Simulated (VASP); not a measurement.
Al5HO8, 28 atoms in the cell. Symmetry: P6_3mc, No. 186, hexagonal system. Conventional cell: a = 5.615 Å, b = 5.615 Å, c = 8.824 Å, α = 90.00°, β = 90.00°, γ = 120.00°. Around Al (site symmetry m) lie 6 O at 1.85 to 1.97 Å. Al (site symmetry 3m) has 6 O at 1.87 to 2.03 Å as nearest neighbours. Al (site symmetry 3m) is surrounded by 4 O at 1.81 to 1.83 Å. H (site symmetry 3m) has 1 O at 0.99 Å as nearest neighbours. O (site symmetry m) has 3 Al at 1.85 to 1.87 Å as nearest neighbours. Around O (site symmetry m) lie 4 Al at 1.81 to 2.03 Å. O (site symmetry 3m) has 1 H at 0.99 Å as nearest neighbours. O (site symmetry 3m) is surrounded by 4 Al at 1.83 to 1.90 Å. The cell comes from a database or a generator and needn't be the stable form of this composition.

- Program: VASP 6.6.1
- Task: electric field gradients
- Functional: r2SCAN
- Potentials or basis: VASP PAW PBE potentials, release 64 (Al, H, O)
- Cutoff: 520 eV
- k mesh: 4 × 4 × 3
- Occupations: fermi-dirac, width 0.02 eV
- Spin: no spin polarisation
- Dipole correction: no
- Further INCAR settings: LREAL = Auto; ALGO = Normal; EDIFF = 1e-08; NBANDS = 84

Potentials or basis: VASP PAW PBE potentials, release 64 (Al, H, O).

Run with:

```bash
$ cat potpaw_PBE.64/Al/POTCAR potpaw_PBE.64/H/POTCAR potpaw_PBE.64/O/POTCAR > POTCAR
$ cp INCAR.step1 INCAR
$ mpirun -np 1 vasp_std > vasp.out
$ cp INCAR.step2 INCAR
$ mpirun -np 1 vasp_std > vasp.out
```

Hardware: 1 thread of Intel(R) Xeon(R) 6975P-C (Granite Rapids), with other jobs on the host.

Problem. How long does it take, and how much memory?

Solution. Wall time 10 min on 1 thread of Intel(R) Xeon(R) 6975P-C (Granite Rapids), on a shared host, peak memory 0.42 GiB. Counts: scf iterations 14, k points 8.
